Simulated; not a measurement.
Level of theory: DFT PBE, scalar-relativistic, plane waves, PAW. Cutoff 420 eV, Γ-centred meshes of about 0.25 Å⁻¹ or finer for metals and 0.3 Å⁻¹ for insulators (2π included), Gaussian smearing. No spin polarisation.

This relaxed MgSnO2 cell comes from a structure search over trial cells.

```yaml
crystal:
  lattice:
    - [-1.93669, 1.93669, 4.70148]
    - [1.93669, -1.93669, 4.70148]
    - [1.93669, 1.93669, -4.70148]
  atoms:
    - { symbol: Mg, position: [0.57785, 0.57785, 0.00000] }
    - { symbol: Sn, position: [0.90062, 0.90062, 0.00000] }
    - { symbol: O, position: [0.01059, 0.51059, 0.50000] }
    - { symbol: O, position: [0.51059, 0.01059, 0.50000] }
```

Problem. Is this structure dynamically stable?

Solution. As far as tested, yes. The phonons at Γ show no imaginary mode. After random moves of the atoms it relaxes back. Other q points weren't tested. The optical modes at Γ run from 200 to 548 cm⁻¹ without the long-range field that lifts LO modes in polar insulators. Mg has 4 O at 2.04 Å and 5 Sn at 3.03–3.21 Å; Sn is surrounded by 4 O at 2.20 Å and 5 Mg at 3.03–3.21 Å; O is surrounded by 2 Mg at 2.04 Å and 2 Sn at 2.20 Å.

Wall time of the runs, where recorded: PBE cell relaxation (4 atoms), 1.7 min on one thread; PBE phonon run, 7.1 min on 3 threads. They ran on Intel Xeon at 2.7 GHz. This isn't a like-for-like benchmark. The hosts were shared, and the program was a development build.
